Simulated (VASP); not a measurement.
# BAs: excitons of finite momentum

BAs, F-43m (no. 216), 2 atoms in the cell. PBE, G0W0 and BSE; PAW potentials As_GW, B_GW (PBE set).

GW step before the BSE: G0W0.

## Input

INCAR.step1:
```
SYSTEM = BAs
PREC = Accurate
ENCUT = 320
ISMEAR = 0
SIGMA = 0.02
EDIFF = 1E-8
LASPH = .True.
KPAR = 4
LWAVE = .True.
LCHARG = .False.
```

INCAR.step2, as INCAR.step1 but for:
```
- EDIFF = 1E-8
+ EDIFF = 1E-7
+ ALGO = Exact
+ NELM = 1
+ LOPTICS = .True.
+ ISTART = 1
+ NBANDS = 64
+ NEDOS = 2000
```

INCAR.step3:
```
SYSTEM = BAs
PREC = Accurate
ENCUT = 320
ISMEAR = 0
SIGMA = 0.02
LASPH = .True.
KPAR = 4
LWAVE = .True.
LCHARG = .False.
ALGO = EVGW0
NELMGW = 1
ISTART = 1
NBANDS = 64
ENCUTGW = 120
NOMEGA = 96
OMEGAMAX = 30
NBANDSGW = 20
PRECFOCK = Fast
```

INCAR.step4:
```
SYSTEM = BAs
PREC = Accurate
ENCUT = 320
ISMEAR = 0
SIGMA = 0.02
LASPH = .True.
KPAR = 4
LWAVE = .False.
LCHARG = .False.
ALGO = BSE
NBANDS = 64
NBANDSO = 4
NBANDSV = 4
IBSE = 2
NBSEEIG = 4
ENCUTGW = 120
PRECFOCK = Fast
ANTIRES = 2
OMEGAMAX = 25
CSHIFT = 0.15
NOMEGA = 1000
ISTART = 1
KPOINT_BSE = 1
```

INCAR.step5, as INCAR.step4 but for:
```
- KPOINT_BSE = 1
+ KPOINT_BSE = 5
```

INCAR.step6 to INCAR.step11 change the same tag again: KPOINT_BSE = 6, 7, 9, 10, 13, 14.

KPOINTS:
```
k-points
0
Gamma
  6 6 6
```

POSCAR:
```
BAs
1.0
    0.0000000000      2.3885000000      2.3885000000
    2.3885000000      0.0000000000      2.3885000000
    2.3885000000      2.3885000000      0.0000000000
As B
1 1
Direct
    0.7500000000      0.7500000000      0.7500000000
    0.0000000000      0.0000000000      0.0000000000
```

Commands (each step's output is kept before the next begins):
```
cat potpaw_PBE.64/As_GW/POTCAR potpaw_PBE.64/B_GW/POTCAR > POTCAR
cp INCAR.step1 INCAR
mpirun -np 4 vasp_std > vasp.out
cp INCAR.step2 INCAR
mpirun -np 4 vasp_std > vasp.out
cp INCAR.step3 INCAR
mpirun -np 4 vasp_std > vasp.out
cp INCAR.step4 INCAR
mpirun -np 4 vasp_std > vasp.out
cp INCAR.step5 INCAR
mpirun -np 4 vasp_std > vasp.out
cp INCAR.step6 INCAR
mpirun -np 4 vasp_std > vasp.out
cp INCAR.step7 INCAR
mpirun -np 4 vasp_std > vasp.out
cp INCAR.step8 INCAR
mpirun -np 4 vasp_std > vasp.out
cp INCAR.step9 INCAR
mpirun -np 4 vasp_std > vasp.out
cp INCAR.step10 INCAR
mpirun -np 4 vasp_std > vasp.out
cp INCAR.step11 INCAR
mpirun -np 4 vasp_std > vasp.out
```

## Result

- Direct quasiparticle gap on the mesh (eV): 4.06
- Direct Kohn-Sham gap on the mesh (eV): 3.27

One ground state, settings moved in the last step alone:

| Settings | q (reciprocal lattice) | ε at zero frequency | First excitation (eV) | First bright (eV) | Time (s) |
|---|---|---|---|---|---|
| q point 1 | 0.000 0.000 0.000 | 10.88 | 3.834 | 3.836 | 57 |
| q point 5 | 0.167 0.167 0.000 | 6.81 | 2.704 | 2.715 | 64 |
| q point 6 | 0.333 0.167 0.000 | 4.59 | 2.304 | 2.311 | 69 |
| q point 7 | 0.500 0.167 0.000 | 2.86 | 2.527 | 2.857 | 62 |
| q point 9 | -0.167 0.167 0.000 | 5.21 | 2.531 | 2.536 | 57 |
| q point 10 | 0.333 0.333 0.000 | 3.91 | 1.603 | 1.612 | 68 |
| q point 13 | 0.500 0.500 0.000 | 2.37 | 1.645 | 1.653 | 56 |
| q point 14 | 0.500 0.333 0.167 | 3.43 | 2.574 | 2.574 | 60 |

Make-up of the lowest excitation at q = 0 on this mesh, one of several of nearly equal energy, so its shares depend on the choice among them:

| k point | From band | To band | Share |
|---|---|---|---|
| 0.000 0.000 0.000 | 2 | 6 | 0.39 |
| 0.000 0.000 0.000 | 3 | 5 | 0.39 |
| 0.000 0.000 0.000 | 3 | 7 | 0.10 |
| 0.000 0.000 0.000 | 4 | 6 | 0.10 |
| 0.000 0.000 0.000 | 4 | 5 | 0.01 |
| 0.000 0.000 0.000 | 2 | 7 | 0.01 |

Limits: The 6×6×6 mesh is coarse for a spectrum: peaks stand apart that a denser mesh merges, and ε at zero frequency comes out too high; bands, mesh and cutoff of the G0W0 step are small, so absolute energies aren't converged; the pairs hold 4 valence and 4 conduction bands, and what lies beyond is missing from ε; on so coarse a mesh the pull between electron and hole comes out too strong, so excitations lie too far below the gap.

VASP 6.6.1 took 543 s on 4 cores (Intel Xeon Platinum 8375C @ 2.90GHz (Ice Lake)), a shared host.
